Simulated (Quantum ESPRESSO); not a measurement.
# Nb(100), 5 layers against a metal electrode, stepped through the charge of the slab, part 2 of 4

Aim: how the results for Nb(100), 5 layers against a metal electrode change with the charge of the slab.

Quantum ESPRESSO 7.5; plane-wave DFT, PBE, GBRV ultrasoft pseudopotentials.

So far. Step 2 (Variable-cell relaxation of the reference):  The last row is no step: it is a fresh SCF in the final cell with a new plane-wave basis, -0 meV from the row before.

## (3) Relaxing the ions of the reference

What the set-up leaves free in this member is relaxed.

System of this step: Nb(100), 5 layers. The cell holds 5 atoms: 5 Nb. Its edges and angles: a = 3.307 Å, b = 3.307 Å, c = 21.645 Å, α = 90.0°, β = 90.0°, γ = 90.0°. It derives from Nb. Vacuum lies along c.

Input file ref.relax.in:

```
&control
  prefix = 'ref.relax'
  outdir = './out'
  pseudo_dir = './pseudo'
  nstep = 40
  forc_conv_thr = 0.001
  calculation = 'relax'
/
&system
  ibrav = 0
  nat = 5
  ntyp = 1
  ecutwfc = 40
  ecutrho = 200
  occupations = 'smearing'
  smearing = 'mv'
  degauss = 0.02
/
&electrons
  conv_thr = 1e-08
  mixing_beta = 0.4
  electron_maxstep = 120
  mixing_mode = 'local-TF'
/
&ions
/
ATOMIC_SPECIES
  Nb  92.9064  nb_pbe_v1.uspp.F.UPF
CELL_PARAMETERS angstrom
  3.30689764400000 0.00000000000000 0.00000000000000
  0.00000000000000 3.30689764400000 0.00000000000000
  0.00000000000000 0.00000000000000 21.64514821527273
ATOMIC_POSITIONS crystal
  Nb  0.000000000000 0.000000000000 0.347222222222
  Nb  0.500000000000 0.500000000000 0.423611111111
  Nb  0.000000000000 0.000000000000 0.500000000000 0 0 0
  Nb  0.500000000000 0.500000000000 0.576388888889
  Nb  0.000000000000 0.000000000000 0.652777777778
K_POINTS automatic
  8 8 1 0 0 0
```

Launch:

```
$ OMP_NUM_THREADS=1 mpirun -n 4 pw.x -nk 4 -in ref.relax.in > ref.relax.out
```

Log:

```text
[banner, memory and clock lines left out]
Program PWSCF v.7.5 starts

          URL

     Message from routine setup:
     using ibrav=0 with symmetry is DISCOURAGED, use correct ibrav instead

     G-vector sticks info

     bravais-lattice index     =            0
     lattice parameter (alat)  =       6.2491  a.u.
     unit-cell volume          =    1597.3448 (a.u.)^3
     number of atoms/cell      =            5
     number of atomic types    =            1
     number of electrons       =        65.00
     number of Kohn-Sham states=           40
     kinetic-energy cutoff     =      40.0000  Ry
     charge density cutoff     =     200.0000  Ry
     scf convergence threshold =      1.0E-08
     mixing beta               =       0.4000
     number of iterations used =            8  local-TF  mixing
     energy convergence thresh.=      1.0E-04
     force convergence thresh. =      1.0E-03
     Exchange-correlation= SLA  PW   PBE  PBE
                           (   1   4   3   4   0   0   0)
     nstep                     =           40

     celldm(1)=   6.249131  celldm(2)=   0.000000  celldm(3)=   0.000000
     celldm(4)=   0.000000  celldm(5)=   0.000000  celldm(6)=   0.000000

     crystal axes: (cart. coord. in units of alat)
               a(1) = (   1.000000   0.000000   0.000000 )
               a(2) = (   0.000000   1.000000   0.000000 )
               a(3) = (   0.000000   0.000000   6.545455 )

     reciprocal axes: (cart. coord. in units 2 pi/alat)
               b(1) = (  1.000000  0.000000  0.000000 )
               b(2) = (  0.000000  1.000000  0.000000 )
               b(3) = (  0.000000  0.000000  0.152778 )

     PseudoPot. # 1 for Nb read from file:
     ./pseudo/nb_pbe_v1.uspp.F.UPF
     Pseudo is Ultrasoft + core correction, Zval = 13.0
     Generated by new atomic code, or converted to UPF format
     Using radial grid of  887 points,  6 beta functions with:
                l(1) =   0
                l(2) =   0
                l(3) =   1
                l(4) =   1
                l(5) =   2
                l(6) =   2
     Q(r) pseudized with  6 coefficients,  rinner =    1.000   1.000   1.000
                                                       1.000   1.000

     atomic species   valence    mass     pseudopotential
     Nb               13.00    92.90640     Nb( 1.00)

     16 Sym. Ops., with inversion, found

   Cartesian axes

     site n.     atom                  positions (alat units)
         1        Nb     tau(   1) = (   0.0000000   0.0000000   2.2727273  )
         2        Nb     tau(   2) = (   0.5000000   0.5000000   2.7727273  )
         3        Nb     tau(   3) = (   0.0000000   0.0000000   3.2727273  )
         4        Nb     tau(   4) = (   0.5000000   0.5000000   3.7727273  )
         5        Nb     tau(   5) = (   0.0000000   0.0000000   4.2727273  )

     number of k points=    15  Marzari-Vanderbilt smearing, width (Ry)=  0.0200
                       cart. coord. in units 2pi/alat
        k(    1) = (   0.0000000   0.0000000   0.0000000), wk =   0.0312500
        k(    2) = (   0.0000000   0.1250000   0.0000000), wk =   0.1250000
        k(    3) = (   0.0000000   0.2500000   0.0000000), wk =   0.1250000
        k(    4) = (   0.0000000   0.3750000   0.0000000), wk =   0.1250000
        k(    5) = (   0.0000000  -0.5000000   0.0000000), wk =   0.0625000
        k(    6) = (   0.1250000   0.1250000   0.0000000), wk =   0.1250000
        k(    7) = (   0.1250000   0.2500000   0.0000000), wk =   0.2500000
        k(    8) = (   0.1250000   0.3750000   0.0000000), wk =   0.2500000
        k(    9) = (   0.1250000  -0.5000000   0.0000000), wk =   0.1250000
        k(   10) = (   0.2500000   0.2500000   0.0000000), wk =   0.1250000
        k(   11) = (   0.2500000   0.3750000   0.0000000), wk =   0.2500000
        k(   12) = (   0.2500000  -0.5000000   0.0000000), wk =   0.1250000
        k(   13) = (   0.3750000   0.3750000   0.0000000), wk =   0.1250000
        k(   14) = (   0.3750000  -0.5000000   0.0000000), wk =   0.1250000
        k(   15) = (  -0.5000000  -0.5000000   0.0000000), wk =   0.0312500

     Dense  grid:    76181 G-vectors     FFT dimensions: (  30,  30, 192)

     Smooth grid:    54661 G-vectors     FFT dimensions: (  25,  25, 180)

     Check: negative core charge=   -0.000001

     Initial potential from superposition of free atoms

     starting charge      64.9863, renormalised to      65.0000

     negative rho (up, down):  3.891E-03 0.000E+00
     Starting wfcs are   65 randomized atomic wfcs

     per-process dynamical memory:    67.2 Mb

     Self-consistent Calculation

     iteration #  1     ecut=    40.00 Ry     beta= 0.40
     Davidson diagonalization with overlap
     ethr =  1.00E-02,  avg # of iterations =  2.0

     negative rho (up, down):  1.213E-03 0.000E+00

     total energy              =    -589.51143380 Ry
     estimated scf accuracy    <       5.41363647 Ry

     iteration #  2     ecut=    40.00 Ry     beta= 0.40
     Davidson diagonalization with overlap
     ethr =  8.33E-03,  avg # of iterations =  1.0

     negative rho (up, down):  1.208E-04 0.000E+00

     total energy              =    -589.19552923 Ry
     estimated scf accuracy    <       2.22895453 Ry

     iteration #  3     ecut=    40.00 Ry     beta= 0.40
     Davidson diagonalization with overlap
     ethr =  3.43E-03,  avg # of iterations =  3.7

     negative rho (up, down):  1.242E-03 0.000E+00

     total energy              =    -588.96505047 Ry
     estimated scf accuracy    <       2.22532974 Ry

     iteration #  4     ecut=    40.00 Ry     beta= 0.40
     Davidson diagonalization with overlap
     ethr =  3.42E-03,  avg # of iterations =  4.3

     negative rho (up, down):  9.400E-05 0.000E+00

     total energy              =    -589.66092404 Ry
     estimated scf accuracy    <       8.13921597 Ry

     iteration #  5     ecut=    40.00 Ry     beta= 0.40
     Davidson diagonalization with overlap
     ethr =  3.42E-03,  avg # of iterations =  1.0

     negative rho (up, down):  9.549E-05 0.000E+00

     total energy              =    -589.69313263 Ry
     estimated scf accuracy    <       5.87143690 Ry

     iteration #  6     ecut=    40.00 Ry     beta= 0.40
     Davidson diagonalization with overlap
     ethr =  3.42E-03,  avg # of iterations =  1.0

     negative rho (up, down):  9.794E-05 0.000E+00

     total energy              =    -589.69612961 Ry
     estimated scf accuracy    <       5.72740731 Ry

     iteration #  7     ecut=    40.00 Ry     beta= 0.40
     Davidson diagonalization with overlap
[...]
new trust radius        =       0.0188244640 bohr
     new conv_thr            =       0.0000000004 Ry

ATOMIC_POSITIONS (crystal)
Nb               0.0000000000        0.0000000000        0.3543854938
Nb               0.5000000000        0.5000000000        0.4204204303
Nb               0.0000000000        0.0000000000        0.5000000000    0   0   0
Nb               0.5000000000        0.5000000000        0.5795795697
Nb               0.0000000000        0.0000000000        0.6456145062

     XML data file
     NEW-OLD atomic charge density approx. for the potential

     Check: negative core charge=   -0.000001

     negative rho (up, down):  4.001E-03 0.000E+00

     per-process dynamical memory:    74.0 Mb

     Self-consistent Calculation

     iteration #  1     ecut=    40.00 Ry     beta= 0.40
     Davidson diagonalization with overlap
     ethr =  1.00E-06,  avg # of iterations =  6.3

     negative rho (up, down):  3.942E-03 0.000E+00

     total energy              =    -589.42940375 Ry
     estimated scf accuracy    <       0.00284090 Ry

     iteration #  2     ecut=    40.00 Ry     beta= 0.40
     Davidson diagonalization with overlap
     ethr =  4.37E-06,  avg # of iterations =  1.0

     negative rho (up, down):  3.934E-03 0.000E+00

     total energy              =    -589.42945953 Ry
     estimated scf accuracy    <       0.00019957 Ry

     iteration #  3     ecut=    40.00 Ry     beta= 0.40
     Davidson diagonalization with overlap
     ethr =  3.07E-07,  avg # of iterations =  2.7

     negative rho (up, down):  3.967E-03 0.000E+00

     total energy              =    -589.42947050 Ry
     estimated scf accuracy    <       0.00001776 Ry

     iteration #  4     ecut=    40.00 Ry     beta= 0.40
     Davidson diagonalization with overlap
     ethr =  2.73E-08,  avg # of iterations =  3.7

     negative rho (up, down):  3.970E-03 0.000E+00

     total energy              =    -589.42947346 Ry
     estimated scf accuracy    <       0.00001838 Ry

     iteration #  5     ecut=    40.00 Ry     beta= 0.40
     Davidson diagonalization with overlap
     ethr =  2.73E-08,  avg # of iterations =  1.3

     negative rho (up, down):  3.975E-03 0.000E+00

     total energy              =    -589.42947416 Ry
     estimated scf accuracy    <       0.00000044 Ry

     iteration #  6     ecut=    40.00 Ry     beta= 0.40
     Davidson diagonalization with overlap
     ethr =  6.79E-10,  avg # of iterations =  5.1

     negative rho (up, down):  3.980E-03 0.000E+00

     total energy              =    -589.42947443 Ry
     estimated scf accuracy    <       0.00000123 Ry

     iteration #  7     ecut=    40.00 Ry     beta= 0.40
     Davidson diagonalization with overlap
     ethr =  6.79E-10,  avg # of iterations =  1.1

     negative rho (up, down):  3.982E-03 0.000E+00

     total energy              =    -589.42947444 Ry
     estimated scf accuracy    <       0.00000032 Ry

     iteration #  8     ecut=    40.00 Ry     beta= 0.40
     Davidson diagonalization with overlap
     ethr =  4.99E-10,  avg # of iterations =  1.0

     negative rho (up, down):  3.986E-03 0.000E+00

     total energy              =    -589.42947443 Ry
     estimated scf accuracy    <       0.00000026 Ry

     iteration #  9     ecut=    40.00 Ry     beta= 0.40
     Davidson diagonalization with overlap
     ethr =  3.97E-10,  avg # of iterations =  1.5

     negative rho (up, down):  3.989E-03 0.000E+00

     total energy              =    -589.42947443 Ry
     estimated scf accuracy    <       0.00000003 Ry

     iteration # 10     ecut=    40.00 Ry     beta= 0.40
     Davidson diagonalization with overlap
     ethr =  4.51E-11,  avg # of iterations =  4.2

     negative rho (up, down):  3.996E-03 0.000E+00

     total energy              =    -589.42947443 Ry
     estimated scf accuracy    <          5.5E-09 Ry

     iteration # 11     ecut=    40.00 Ry     beta= 0.40
     Davidson diagonalization with overlap
     ethr =  8.45E-12,  avg # of iterations =  3.2

     negative rho (up, down):  3.999E-03 0.000E+00

     total energy              =    -589.42947443 Ry
     estimated scf accuracy    <          6.0E-09 Ry

     iteration # 12     ecut=    40.00 Ry     beta= 0.40
     Davidson diagonalization with overlap
     ethr =  8.45E-12,  avg # of iterations =  2.1

     negative rho (up, down):  4.005E-03 0.000E+00

     total energy              =    -589.42947443 Ry
     estimated scf accuracy    <          9.8E-09 Ry

     iteration # 13     ecut=    40.00 Ry     beta= 0.40
     Davidson diagonalization with overlap
     ethr =  8.45E-12,  avg # of iterations =  2.7

     negative rho (up, down):  4.005E-03 0.000E+00

     total energy              =    -589.42947443 Ry
     estimated scf accuracy    <          1.6E-09 Ry

     iteration # 14     ecut=    40.00 Ry     beta= 0.40
     Davidson diagonalization with overlap
     ethr =  2.44E-12,  avg # of iterations =  1.4

     negative rho (up, down):  4.006E-03 0.000E+00

     End of self-consistent calculation

          k = 0.0000 0.0000 0.0000 (  6795 PWs)   bands (ev):

   -50.0416 -50.0372 -49.6826 -49.3211 -49.2868 -26.2462 -26.2418 -26.1454
   -26.1454 -26.1111 -26.1111 -25.9453 -25.6929 -25.6929 -25.4961 -25.2002
   -25.1738 -25.1738 -25.0630 -25.0630  -0.6870   0.5854   1.0867   1.4497
     1.6612   1.9626   2.3314   3.5526   4.9317   4.9865   5.0005   5.0481
     5.0481   5.2868   5.2868   5.3670   5.6762   5.6762   6.0260   7.0819

          k = 0.0000 0.1250 0.0000 (  6813 PWs)   bands (ev):

   -50.0328 -50.0291 -49.6762 -49.3240 -49.2944 -26.2872 -26.2824 -26.1835
   -26.1704 -26.1168 -26.0874 -25.8659 -25.8007 -25.6858 -25.3823 -25.2898
   -25.1929 -25.1067 -25.1051 -25.0924  -0.3893   0.8093   1.3020   1.6461
     1.7885   1.9962   2.4742   3.5901   4.3988   4.4959   4.6651   4.8786
     4.9970   5.0740   5.3131   5.6081   5.8308   6.2042   6.4416   6.6828

          k = 0.0000 0.2500 0.0000 (  6861 PWs)   bands (ev):

   -50.0112 -50.0091 -49.6592 -49.3315 -49.3146 -26.4099 -26.3446 -26.2813
   -26.2512 -26.0420 -26.0252 -25.8988 -25.7977 -25.6642 -25.3320 -25.2798
   -25.2440 -25.1740 -25.1737 -25.0819   0.3900   1.2469   1.6941   1.8070
     1.8852   2.2828   3.2172   3.7208   4.0525   4.1086   4.1486   4.3655
     4.6734   4.9159   5.3114   6.1981   6.2577   6.4628   6.5921   6.7365

          k = 0.0000 0.3750 0.0000 (  6844 PWs)   bands (ev):

   -49.9892 -49.9884 -49.6392 -49.3397 -49.3382 -26.4985 -26.4104 -26.3849
   -26.3372 -25.9627 -25.9572 -25.9527 -25.7746 -25.6263 -25.3229 -25.3054
   -25.2907 -25.2812 -25.1295 -25.1105   1.1458   1.2534   1.7593   2.0038
     2.1962   3.0049   3.3238   3.5489   4.0120   4.0973   4.1253   4.2999
     4.3793   5.4014   5.7913   5.8344   6.4282   6.6834   6.8921   7.0380

          k = 0.0000-0.5000 0.0000 (  6856 PWs)   bands (ev):

   -49.9800 -49.9796 -49.6296 -49.3493 -49.3433 -26.5236 -26.4627 -26.3962
   -26.3855 -25.9944 -25.9188 -25.9181 -25.7672 -25.5953 -25.3478 -25.3443
   -25.3354 -25.2460 -25.1462 -25.1044   1.1624   1.2686   1.8373   2.1289
     2.6053   3.2056   3.3419   3.4567   3.7184   4.0319   4.1415   4.2674
     4.6025   5.6043   5.6062   6.2221   6.8201   7.0178   7.0540   7.1956

          k = 0.1250 0.1250 0.0000 (  6835 PWs)   bands (ev):

   -50.0248 -50.0217 -49.6701 -49.3262 -49.3008 -26.3034 -26.2881 -26.2015
   -26.1643 -26.1621 -26.1318 -25.8261 -25.7944 -25.7293 -25.3333 -25.3087
   -25.1890 -25.1826 -25.1136 -25.0689  -0.1053   1.0567   1.5637   1.7928
     2.0349   2.1451   2.4912   3.4779   3.9375   4.2648   4.3962   4.8249
     4.9945   5.2342   5.2791   5.3617   5.6956   6.4063   6.4387   7.0153

          k = 0.1250 0.2500 0.0000 (  6806 PWs)   bands (ev):

   -50.0053 -50.0035 -49.6539 -49.3317 -49.3177 -26.3869 -26.3346 -26.2847
   -26.2577 -26.1230 -26.0966 -25.8594 -25.7995 -25.7130 -25.3282 -25.3024
   -25.2370 -25.2020 -25.1192 -25.1055   0.6302   1.5500   1.9897   2.1282
     2.1775   2.3739   3.0813   3.5690   3.6662   3.7528   4.0876   4.4268
     4.6106   5.0347   5.1073   5.6
[key lines of the parts left out:]
the Fermi energy is     4.7800 ev
convergence has been achieved in  12 iterations
```

The job ended after 4.7 min (4 MPI ranks of Intel Xeon Platinum 8488C (Sapphire Rapids), shared host; peak memory 0.68 GiB).

The steps of the relaxation:

```tsv
step	energy less that of the first step (eV)	largest force (eV/Å)
1	0.0000	1.2490
2	-0.1131	1.0931
3	-0.2024	0.8780
4	-0.2775	0.4936
5	-0.2958	0.3638
6	-0.3014	0.3289
7	-0.3070	0.2872
8	-0.3139	0.2240
9	-0.3210	0.1282
10	-0.3245	0.0080
11	-0.3245	0.0004
```

The atoms that moved most (Å):

```tsv
atom	dx	dy	dz	length
Nb1	0.000	0.000	0.191	0.191
Nb5	0.000	0.000	-0.191	0.191
Nb4	0.000	0.000	0.036	0.036
Nb2	0.000	0.000	-0.036	0.036
```

Final coordinates:

```cif
data_structure
_symmetry_space_group_name_H-M 'P 1'
_symmetry_Int_Tables_number 1
_cell_length_a 3.3069
_cell_length_b 3.3069
_cell_length_c 21.6451
_cell_angle_alpha 90.000
_cell_angle_beta 90.000
_cell_angle_gamma 90.000
_cell_volume 236.70
loop_
_atom_site_label
_atom_site_type_symbol
_atom_site_fract_x
_atom_site_fract_y
_atom_site_fract_z
_atom_site_occupancy
Nb1 Nb 0.00000 0.00000 0.35603 1
Nb2 Nb 0.50000 0.50000 0.42194 1
Nb3 Nb 0.00000 0.00000 0.50000 1
Nb4 Nb 0.50000 0.50000 0.57806 1
Nb5 Nb 0.00000 0.00000 0.64397 1
```

The relaxation lowers the energy by 65 meV an atom. On the free atoms the largest force ends at 0.000 eV/Å.

Read from the output:

* free energy: -8019.6071 eV
* Fermi energy: 4.766 eV

(Continued in part 3 of 4.)

[Logs are printed without paths, hosts, clocks, repeated set-up lines and the standing remarks that a program may print on its own settings, such as how far it seeks lower states.]

[Hosts, paths, dates, database ids (printed as entryN), source tags and the programs' standing remarks are cut or masked in the printed files.]

[Maps of the electrostatic potential energy from the unnamed code leave out the sawtooth potential of an applied field or a dipole correction, so their vacuum need not be flat; planar profiles and work functions include it.]
